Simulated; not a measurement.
# CuO: the cost of one run

Method: reference: DFT LDA+U, plane waves, PAW, scalar-relativistic, collinear spin.

### 1 The system as given

The structure is cubic, space group Fm-3m (No. 225). Conventional cell: a = 4.303 Å, b = 4.303 Å, c = 4.303 Å, α = 90.00°, β = 90.00°, γ = 90.00°. Cu (site symmetry m-3m) has 6 O at 2.15 Å as nearest neighbours. Around O (site symmetry m-3m) lie 6 Cu at 2.15 Å.

Structure file:

```cif
data_structure
_symmetry_space_group_name_H-M 'P 1'
_symmetry_Int_Tables_number 1
_cell_length_a 3.0426
_cell_length_b 3.0426
_cell_length_c 3.0426
_cell_angle_alpha 60.000
_cell_angle_beta 60.000
_cell_angle_gamma 60.000
_cell_volume 19.92
loop_
_atom_site_label
_atom_site_type_symbol
_atom_site_fract_x
_atom_site_fract_y
_atom_site_fract_z
_atom_site_occupancy
Cu1 Cu 0.00000 0.00000 0.00000 1
O1 O 0.50000 0.50000 0.50000 1
```

### 2 Baseline

Input file input.yaml:

```yaml
crystal:
  lattice:
    - [0.0, 2.15141724, 2.15141724]
    - [2.15141724, 0.0, 2.15141724]
    - [2.15141724, 2.15141724, 0.0]
  atoms:
    - { symbol: Cu, position: [0.0, 0.0, 0.0], spin: 0.3 }
    - { symbol: O, position: [0.5, 0.5, 0.5] }
kpoints:
  mp_grid: { grid: [7, 7, 7], shift: [0, 0, 0] }
magnetization:
  spin_polarized: true
scf:
  occupations: { method: fermi_dirac, width: 0.0123 }
hamiltonian:
  pseudopotentials: { kind: paw }
  xc: lda
  hubbard:
    projectors: all-electron-ortho-atomic
    sites: [{ species: Cu, l: d, u_eff: 2.28 }]
basis:
  ecutwfc: 420
output:
  forces: true
  stress: true
  eigenvalues: true
  write_density: true
  write_potential: true
  elf: true
  volumetric_format: npy
relax:
  max_steps: 40
  cell: {}
```

Command:

```console
$ dft run input.yaml --threads 1 --pin off --max-ram 2560MiB --backend cpu --events-out ev --progress --plain --runs-dir out
```

Q: Estimate wall time and peak memory on 1 thread of Intel Xeon 6975P-C (Granite Rapids), shared host.

About 7.9 s, with a peak of 0.37 GiB.
